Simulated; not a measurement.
**Cu started on an Al site and Al started on a Cu site, 3.72 Å apart on the ideal sites in chalcopyrite CuAlS2, 64 atoms, charge 0**

The calculation used DFT, PBEsol, PAW, plane waves.

Command:

```sh
dft run in.yaml --threads 8 --pin off --max-ram 118750MiB --runs-dir r --events-out ev --progress --plain --backend cuda --devices 0,
```

The input less its lattice and atoms:

```yaml
crystal:
  symmetry: { detect: false }
kpoints:
  mp_grid: { grid: [1, 1, 1], shift: [0.25, 0.25, 0.25] }
hamiltonian:
  xc: pbesol
scf:
  occupations: { method: fermi_dirac, width: 0.01 }
relax:
  f_tol: 0.03
  max_steps: 80
  escape_saddle: false
  adjacent_minimum: "off"
output:
  forces: true
  eigenvalues: true
  populations: true
```

Start:

```xyz
64
Lattice="10.5094 0.0000 0.0000 0.0000 10.5094 0.0000 0.0000 0.0000 10.4605" Properties=species:S:1:pos:R:3 pbc="T T T"
Cu    0.0150   10.4890    0.0134
Cu    0.0133    5.2338    0.0041
Cu    5.2691   10.5042   10.4578
Cu    5.2586    5.2412    0.0046
Cu    0.0044    2.6266    2.6507
Cu    0.0165    7.8326    2.6136
Cu    5.2463    2.6299    2.5834
Cu    5.2294    7.9347    2.6131
Cu    5.2671    5.2497    5.2342
Cu    2.6344   10.4852    7.8345
Cu    2.6268    5.2487    7.8327
Cu    7.9121   10.5026    7.8475
Cu    7.8714    5.2429    7.8516
Cu    2.5801    7.8714    5.2206
Cu    7.8748    2.6068    5.2127
Cu    7.9092    7.8644    5.2391
Al   10.4987   10.4950    5.2462
Al   10.4813    5.2414    5.2042
Al    5.2555   10.4901    5.2240
Al    2.6350    0.0314    2.5961
Al    2.6320    5.2307    2.6272
Al    7.8804   10.4927    2.6036
Al    7.8605    5.2362    2.6046
Al    2.6400    2.6667    0.0085
Al    2.6444    7.8954    0.0268
Al    7.9117    2.6362   10.4552
Al    7.8502    7.9239   10.4423
Al    0.0130    2.6260    7.8062
Al    0.0135    7.9050    7.8329
Al    5.2748    2.6360    7.8060
Al    5.2340    7.8734    7.8730
Al    2.6355    2.6198    5.2074
S     1.3324    1.3168    1.3126
S     1.3158    6.5477    1.3363
S     6.5906    1.2954    1.3315
S     6.5891    6.5740    1.3089
S     1.3156    1.3134    6.5485
S     1.2922    6.5850    6.5553
S     6.5430    1.2631    6.5421
S     6.5655    6.5649    6.5339
S     3.9640    3.9599    1.3096
S     3.9156    9.1791    1.2774
S     9.1682    3.9668    1.2882
S     9.1995    9.2277    1.3046
S     3.9616    1.3464    3.9235
S     3.9441    6.5464    3.9244
S     9.1853    1.3064    3.8924
S     9.2059    6.5842    3.9259
S     1.3098    3.9139    3.9202
S     1.3335    9.2099    3.9295
S     6.5898    3.9142    3.9172
S     6.5898    9.1969    3.9066
S     1.3075    3.9460    9.1569
S     1.3317    9.2127    9.1545
S     6.5536    3.9240    9.1598
S     6.5262    9.1752    9.1310
S     4.0006    3.9306    6.5423
S     3.9378    9.2112    6.5276
S     9.2207    3.9073    6.5344
S     9.2481    9.1656    6.5294
S     3.9447    1.3213    9.1815
S     3.9099    6.6004    9.1391
S     9.2236    1.3049    9.1515
S     9.2335    6.6069    9.1511
```

Steps:

| step | energy less the first (eV) | largest force component (eV/Å) |
| --- | --- | --- |
| start | 0.000 | 1.327 |
| 1 | -0.678 | 0.516 |
| 2 | -0.851 | 0.087 |
| 3 | -0.856 | 0.110 |
| 4 | -0.875 | 0.030 |
| 5 | -0.876 | 0.007 |

A structure on the way, about -0.68 eV from the start:

```
Cu Al S
1.0
    10.50942   -0.00002   -0.00002
    -0.00002   10.50942   -0.00002
    -0.00002   -0.00002   10.46049
Cu Al S
16 16 32
Direct
  0.00046 0.99791 0.00086
  0.00113 0.49806 0.00017
  0.50172 0.00006 0.99900
  0.50085 0.49869 0.00074
  0.00224 0.25055 0.25489
  0.00062 0.74450 0.24944
  0.49986 0.25087 0.24789
  0.49761 0.75419 0.25047
  0.50089 0.50069 0.49976
  0.25157 0.99709 0.74855
  0.24995 0.49913 0.74966
  0.75278 0.00030 0.75098
  0.74813 0.50055 0.75106
  0.24591 0.74903 0.49800
  0.74975 0.25002 0.49740
  0.75095 0.74758 0.50137
  0.99742 0.99612 0.49711
  0.99540 0.50231 0.50177
  0.50314 0.99637 0.50358
  0.24712 0.99953 0.24567
  0.25662 0.50663 0.24983
  0.74995 0.99877 0.24899
  0.74561 0.49547 0.25076
  0.25221 0.25232 0.99918
  0.25151 0.75065 0.00052
  0.75129 0.25107 0.99989
  0.74817 0.75059 0.99901
  0.99886 0.25316 0.74980
  0.00016 0.74979 0.74908
  0.50050 0.24984 0.74766
  0.50335 0.74669 0.74912
  0.25366 0.25169 0.50175
  0.12572 0.12658 0.12387
  0.12514 0.62421 0.12471
  0.62638 0.12381 0.12577
  0.62629 0.62516 0.12586
  0.12374 0.12394 0.62545
  0.12459 0.62526 0.62576
  0.62525 0.12310 0.62583
  0.62446 0.62360 0.62434
  0.37590 0.37602 0.12490
  0.37392 0.87499 0.12281
  0.87479 0.37580 0.12439
  0.87456 0.87549 0.12439
  0.37651 0.12502 0.37422
  0.37603 0.62517 0.37638
  0.87488 0.12410 0.37344
  0.87387 0.62423 0.37411
  0.12723 0.37709 0.37513
  0.12564 0.87550 0.37369
  0.62535 0.37339 0.37509
  0.62595 0.87518 0.37423
  0.12486 0.37481 0.87598
  0.12553 0.87566 0.87394
  0.62379 0.37344 0.87474
  0.62362 0.87343 0.87427
  0.37926 0.37579 0.62493
  0.37540 0.87352 0.62418
  0.87497 0.37355 0.62536
  0.87764 0.87347 0.62406
  0.37542 0.12517 0.87617
  0.37428 0.62675 0.87305
  0.87682 0.12531 0.87515
  0.87733 0.62731 0.87570
```

End:

```xyz
64
Lattice="10.5094 0.0000 0.0000 0.0000 10.5094 0.0000 0.0000 0.0000 10.4605" Properties=species:S:1:pos:R:3 pbc="T T T"
Cu    0.0025   10.5086    0.0008
Cu   10.5093    5.2599    0.0119
Cu    5.2621   10.5083    0.0013
Cu    5.2623    5.2664    0.0031
Cu    0.0151    2.6284    2.6327
Cu    0.0021    7.8627    2.6100
Cu    5.3002    2.6536    2.6180
Cu    5.2390    7.8651    2.6122
Cu    5.2781    5.2728    5.1956
Cu    2.6787    0.0041    7.8351
Cu    2.6188    5.2437    7.8421
Cu    7.8740   10.4973    7.8594
Cu    7.8845    5.2928    7.8574
Cu    2.6361    7.8771    5.2118
Cu    7.8921    2.6468    5.2015
Cu    7.8619    7.8797    5.2690
Al   10.4658   10.4602    5.1629
Al   10.4582    5.2974    5.2750
Al    5.3087   10.4560    5.2825
Al    2.5757   10.4654    2.5614
Al    2.7445    5.3743    2.5959
Al    7.8774   10.4994    2.5956
Al    7.8335    5.1859    2.6518
Al    2.6412    2.6419    0.0053
Al    2.6343    7.8774   10.4327
Al    7.8785    2.6329    0.0031
Al    7.8716    7.8660   10.4587
Al   10.4718    2.6815    7.8885
Al   10.5075    7.8825    7.8456
Al    5.2538    2.6057    7.8522
Al    5.3288    7.8204    7.8009
Al    2.6739    2.6673    5.2748
S     1.3129    1.3230    1.2955
S     1.3245    6.5663    1.2856
S     6.5720    1.3005    1.2949
S     6.5852    6.5549    1.3152
S     1.2881    1.3037    6.5257
S     1.3102    6.5745    6.5358
S     6.5781    1.3172    6.5358
S     6.5686    6.5318    6.5221
S     3.9439    3.9330    1.3127
S     3.9318    9.1989    1.2917
S     9.2031    3.9336    1.3076
S     9.1893    9.1827    1.2991
S     3.9384    1.2896    3.9155
S     3.9577    6.5839    3.9438
S     9.1906    1.2998    3.9078
S     9.1833    6.5458    3.9065
S     1.3396    3.9752    3.9247
S     1.3084    9.1832    3.9098
S     6.5636    3.9251    3.9350
S     6.5631    9.1957    3.9001
S     1.3108    3.9369    9.1681
S     1.3216    9.2064    9.1278
S     6.5662    3.9295    9.1406
S     6.5569    9.1763    9.1599
S     3.9757    3.9543    6.5401
S     3.9585    9.1685    6.5370
S     9.1843    3.9318    6.5402
S     9.2091    9.2036    6.5345
S     3.9406    1.3159    9.1691
S     3.9430    6.5658    9.1288
S     9.1928    1.3128    9.1444
S     9.2127    6.5805    9.1607
```

The calculation finished and met its thresholds.

Time: 8.4 s of wall time on one NVIDIA GB300 with 8 processor threads, on a host shared with other runs; peak host memory 2 GiB.

Question: How much energy did the relaxation gain, and which atom moved most?

Answer: 0.88 eV in 5 steps, from a start with small random displacements; atom 21 (Al) moved 0.19 Å, the median atom 0.04 Å (drift of the whole cell removed).

The one k point has no symmetry partners, which can distort the end along one axis.
